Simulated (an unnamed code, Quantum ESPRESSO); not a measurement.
# Tuning the work function of Ti(0001), part 7 of 9

Aim: how a monolayer of each of several elements shifts the work function of Ti(0001).

Quantum ESPRESSO 7.5; plane-wave DFT, PBE, GBRV ultrasoft pseudopotentials; geometry by the unnamed code with PAW datasets.

So far. Step 9 (Ground state, As overlayer): The covered face stands at 5.11 eV against 4.41 eV when clean. Step 9 (Ground state, As overlayer): Inside the slab this potential holds the local part of the pseudopotentials, which can be repulsive at the nuclei; only its value in the vacuum has a meaning of its own.

## 10. Projections on atomic orbitals, As overlayer

Contents of As.pdos.in:

```
&projwfc
  prefix = 'As.esm'
  outdir = './out'
  filpdos = 'As.pdos'
  Emin = -12.778
  Emax = -0.778
  DeltaE = 0.1
  ngauss = 0
  degauss = 0.01
/
```

Started as:

```sh
OMP_NUM_THREADS=1 mpirun -n 2 projwfc.x -in As.pdos.in > As.pdos.out
```

Numbers of over 12 decimals in the logs are rounded to 6 here.

The program printed:

```text
[banner, memory and clock lines left out]
Program PROJWFC v.7.5 starts

          URL

     ./out/As.esm.save/

     IMPORTANT: XC functional enforced from input :
     Exchange-correlation= PBE
                           (   1   4   3   4   0   0   0)
     Any further DFT definition will be discarded
     Please, verify this is what you really want

     Check: negative core charge=   -0.000003

     negative rho (up, down):  5.966E-03 0.000E+00

     Gaussian broadening (read from input): ngauss,degauss=   0    0.010000

     Calling projwave ....

  Problem Sizes
  natomwfc =           44
  nbnd     =           32
  nkstot   =           19
  npwx     =         2896
  nkb      =           90

     Atomic states used for projection
     (read from pseudopotential files):

     state #   1: atom   1 (Ti ), wfc  1 (l=0 m= 1)
     state #   2: atom   1 (Ti ), wfc  2 (l=1 m= 1)
     state #   3: atom   1 (Ti ), wfc  2 (l=1 m= 2)
     state #   4: atom   1 (Ti ), wfc  2 (l=1 m= 3)
     state #   5: atom   1 (Ti ), wfc  3 (l=0 m= 1)
     state #   6: atom   1 (Ti ), wfc  4 (l=2 m= 1)
     state #   7: atom   1 (Ti ), wfc  4 (l=2 m= 2)
     state #   8: atom   1 (Ti ), wfc  4 (l=2 m= 3)
     state #   9: atom   1 (Ti ), wfc  4 (l=2 m= 4)
     state #  10: atom   1 (Ti ), wfc  4 (l=2 m= 5)
     state #  11: atom   2 (Ti ), wfc  1 (l=0 m= 1)
     state #  12: atom   2 (Ti ), wfc  2 (l=1 m= 1)
     state #  13: atom   2 (Ti ), wfc  2 (l=1 m= 2)
     state #  14: atom   2 (Ti ), wfc  2 (l=1 m= 3)
     state #  15: atom   2 (Ti ), wfc  3 (l=0 m= 1)
     state #  16: atom   2 (Ti ), wfc  4 (l=2 m= 1)
     state #  17: atom   2 (Ti ), wfc  4 (l=2 m= 2)
     state #  18: atom   2 (Ti ), wfc  4 (l=2 m= 3)
     state #  19: atom   2 (Ti ), wfc  4 (l=2 m= 4)
     state #  20: atom   2 (Ti ), wfc  4 (l=2 m= 5)
     state #  21: atom   3 (Ti ), wfc  1 (l=0 m= 1)
     state #  22: atom   3 (Ti ), wfc  2 (l=1 m= 1)
     state #  23: atom   3 (Ti ), wfc  2 (l=1 m= 2)
     state #  24: atom   3 (Ti ), wfc  2 (l=1 m= 3)
     state #  25: atom   3 (Ti ), wfc  3 (l=0 m= 1)
     state #  26: atom   3 (Ti ), wfc  4 (l=2 m= 1)
     state #  27: atom   3 (Ti ), wfc  4 (l=2 m= 2)
     state #  28: atom   3 (Ti ), wfc  4 (l=2 m= 3)
     state #  29: atom   3 (Ti ), wfc  4 (l=2 m= 4)
     state #  30: atom   3 (Ti ), wfc  4 (l=2 m= 5)
     state #  31: atom   4 (Ti ), wfc  1 (l=0 m= 1)
     state #  32: atom   4 (Ti ), wfc  2 (l=1 m= 1)
     state #  33: atom   4 (Ti ), wfc  2 (l=1 m= 2)
     state #  34: atom   4 (Ti ), wfc  2 (l=1 m= 3)
     state #  35: atom   4 (Ti ), wfc  3 (l=0 m= 1)
     state #  36: atom   4 (Ti ), wfc  4 (l=2 m= 1)
     state #  37: atom   4 (Ti ), wfc  4 (l=2 m= 2)
     state #  38: atom   4 (Ti ), wfc  4 (l=2 m= 3)
     state #  39: atom   4 (Ti ), wfc  4 (l=2 m= 4)
     state #  40: atom   4 (Ti ), wfc  4 (l=2 m= 5)
     state #  41: atom   5 (As ), wfc  1 (l=0 m= 1)
     state #  42: atom   5 (As ), wfc  2 (l=1 m= 1)
     state #  43: atom   5 (As ), wfc  2 (l=1 m= 2)
     state #  44: atom   5 (As ), wfc  2 (l=1 m= 3)

[... projections of each state ...]
Lowdin Charges:

     Atom #   1: total charge =  11.6598, s =  3.0918,
     Atom #   1: total charge =  11.6598, p =  5.9901, pz=  1.9969, px=  1.9966, py=  1.9966,
     Atom #   1: total charge =  11.6598, d =  2.5780, dz2=  0.4621, dxz=  0.4964, dyz=  0.4964, dx2-y2=  0.5615, dxy=  0.5615,
     Atom #   2: total charge =  11.6413, s =  3.0422,
     Atom #   2: total charge =  11.6413, p =  5.9906, pz=  1.9965, px=  1.9970, py=  1.9970,
     Atom #   2: total charge =  11.6413, d =  2.6084, dz2=  0.5833, dxz=  0.4711, dyz=  0.4711, dx2-y2=  0.5414, dxy=  0.5414,
     Atom #   3: total charge =  11.6415, s =  3.0392,
     Atom #   3: total charge =  11.6415, p =  5.9896, pz=  1.9957, px=  1.9970, py=  1.9970,
     Atom #   3: total charge =  11.6415, d =  2.6127, dz2=  0.5984, dxz=  0.4612, dyz=  0.4612, dx2-y2=  0.5459, dxy=  0.5459,
     Atom #   4: total charge =  11.4309, s =  2.8568,
     Atom #   4: total charge =  11.4309, p =  5.9913, pz=  1.9968, px=  1.9972, py=  1.9972,
     Atom #   4: total charge =  11.4309, d =  2.5828, dz2=  0.5817, dxz=  0.4439, dyz=  0.4439, dx2-y2=  0.5566, dxy=  0.5566,
     Atom #   5: total charge =   5.2531, s =  1.8765,
     Atom #   5: total charge =   5.2531, p =  3.3766, pz=  1.4209, px=  0.9779, py=  0.9779,
     Atom #   5: total charge =   5.2531, d =  0.0000, dz2=  0.0000, dxz=  0.0000, dyz=  0.0000, dx2-y2=  0.0000, dxy=  0.0000,
     Spilling Parameter:   0.0259

Note: The following floating-point exceptions are signalling: IEEE_DIVIDE_BY_ZERO IEEE_UNDERFLOW_FLAG
Note: The following floating-point exceptions are signalling: IEEE_DIVIDE_BY_ZERO IEEE_UNDERFLOW_FLAG
```

Hardware: 2 MPI ranks of Arm Neoverse V2, shared host.

This step gave:

```
spilling of the projection : 0.0259
```

Projected DOS an atom over height of the atomic layer and energy from the Fermi level. Columns are the atomic layers from the bottom up.

Values in states/eV, 22 rows by 5 columns, each cell a mean:
```
2.32 1.54 1.62 1.43 0.41
2.46 1.29 1.13 1.00 0.32
1.65 1.05 1.13 1.39 0.61
1.57 1.44 1.40 1.14 0.54
1.26 1.22 1.27 1.03 0.76
0.95 1.17 1.36 1.31 0.87
1.01 1.14 0.99 0.97 0.82
0.63 0.97 0.89 0.64 0.76
0.39 0.58 0.52 0.32 0.71
0.32 0.29 0.31 0.29 0.43
0.23 0.22 0.31 0.22 0.54
0.21 0.19 0.20 0.23 0.52
0.12 0.18 0.14 0.22 0.80
0.10 0.15 0.11 0.14 0.32
0.06 0.14 0.13 0.12 0.54
0.03 0.08 0.08 0.04 0.10
0.01 0.02 0.02 0.01 0.00
0.00 0.00 0.00 0.00 0.00
0.00 0.00 0.00 0.00 0.00
0.00 0.00 0.00 0.00 0.00
0.00 0.00 0.00 0.00 0.00
0.00 0.00 0.00 0.00 0.00
```
Columns: height of the atomic layer (Å) from -4.59 to 4.59; rows upwards: energy from the Fermi level (eV) from -8.00 to 0.600.

The atomic orbitals miss 2.6 % of the occupied states, so charges and projections are rough.

## 11. Geometry from the unnamed code, Sb overlayer

Level of this step: plane-wave DFT, PBE, unnamed-code PAW (unnamed code).

System of this step: Ti(0001), 4 layers, one monolayer of Sb on fcc sites. The cell holds 5 atoms: 4 Ti and 1 Sb. Cell: a = 2.950 Å, b = 2.950 Å, c = 26.027 Å, α = 90.0°, β = 90.0°, γ = 60.0°. It derives from Ti. Vacuum lies along c.

Contents of input.yaml:

```yaml
crystal:
  lattice:
    - [2.95, 0.0, 0.0]
    - [1.475, 2.5547749412, 0.0]
    - [0.0, 0.0, 26.0269]
  atoms:
    - { symbol: Ti, position: [0.6666666667, 0.6666666667, 0.3189008295] }
    - { symbol: Ti, position: [0.0, 0.0, 0.4088961805] }
    - { symbol: Ti, position: [0.6666666667, 0.6666666667, 0.4988915315] }
    - { symbol: Ti, position: [0.0, 0.0, 0.5888868824] }
    - { symbol: Sb, position: [0.3333333333, 0.3333333333, 0.6833081138] }
kpoints:
  mp_grid: { grid: [12, 12, 1] }
hamiltonian:
  xc: pbe
scf:
  occupations: { method: fermi_dirac, width: 0.1 }
  convergence: { dr2_threshold: 1.0e-08 }
efield:
  axis: 3
  dipole_correction: true
  ramp_position: 0.97
  ramp_width: 0.04
relax:
  f_tol: 0.01
  constraints: [{ sites: [0, 1] }]
output:
  write_potential: true
  write_density: true
  volumetric_format: npy
```

Started as:

```sh
dft run input.yaml --threads 2 --pin off --max-ram 4096MiB --backend cpu --events-out ev --progress --plain --runs-dir out
```

The program printed:

```text
[...]
Crystal: 5 atoms, lattice volume = 196.154 Å³
Basis set: ecut = 420 eV, 3783 PW (Γ), exchange–correlation on 40×40×360 points (8 copies of the dense FFT grid, shifted against one another)
Bands: 38, of which v1, the nominal top of the filled ones, is band 32 counted from 1 (31 counted from 0)
Symmetry: 6 space group operations
[...]
--- Relaxed structure (4 steps of the walk, 3 accepted, 0 SCFs on fresh bases) ---
  F+E_penalty+E_count = -16482.08573529 eV   max|allowed force component| = 9.858e-3 eV/Å
  atoms:
    - { symbol: Ti, position: [0.666667, 0.666667, 0.3189008295] }
[...]
- { symbol: Ti, position: [0.666667, 0.666667, 0.499913] }
[...]
- { symbol: Sb, position: [0.333333, 0.333333, 0.680737] }
[key lines of the parts left out:]
SCF converged after 7 iterations
Free energy (F): -16482.085735 eV
Fermi energy:    4.180395 eV
Dipole field:    D = 0.007910 V/Å  (p = 0.008574 e·Å, saw-weighted, corrected)
Work function:   Φ+ = 4.1992 eV   Φ− = 4.4050 eV
```

Elapsed: 23 s, on 2 threads; peak memory 0.47 GiB; 46 s of CPU time.

Step by step:

```csv
step,energy less that of the first step (eV),largest force component (eV/Å)
1,0.0000,0.2495
2,0.0027,0.2895
3,-0.0102,0.0170
4,-0.0103,0.0099
```

Relaxation step 2 was tried and not accepted.

Forces are held to the 6 operations that the run works with; a distortion that breaks them can't arise in this run.

The atoms that moved most (Å):

```csv
atom,dx,dy,dz,length
Sb5,0.000,0.000,-0.067,0.067
Ti4,0.000,0.000,-0.044,0.044
Ti3,0.000,0.000,0.027,0.027
```

The relaxed structure:

```xyz
5
Lattice="2.9500 0.0000 0.0000 1.4750 2.5548 0.0000 0.0000 0.0000 26.0269" Properties=species:S:1:pos:R:3
Ti    2.9500    1.7032    8.3000
Ti    0.0000    0.0000   10.6423
Ti    2.9500    1.7032   13.0112
Ti    0.0000    0.0000   15.2834
Sb    1.4750    0.8516   17.7175
```

The relaxation lowers the energy by 2 meV an atom. Held were the atoms numbered 1 and 2; the forces quoted are those on the free ones.

Read from the output:

* free energy: -16482.0857 eV
* energy at zero smearing: -16481.9727 eV
* smearing term TS: 0.2261 eV
* Fermi energy: 4.180 eV
* work function of the upper face: 4.199 eV
* work function of the lower face: 4.405 eV
* dipole along the normal: 0.008574 e·Å

(Part 7 of 9 ends here.)

[Logs are printed without paths, hosts, clocks, repeated set-up lines and the standing remarks that a program may print on its own settings, such as how far it seeks lower states.]

[Hosts, paths, dates, database ids (printed as entryN), source tags and the programs' standing remarks are cut or masked in the printed files.]

[Maps of the electrostatic potential energy from the unnamed code leave out the sawtooth potential of an applied field or a dipole correction, so their vacuum need not be flat; planar profiles and work functions include it.]
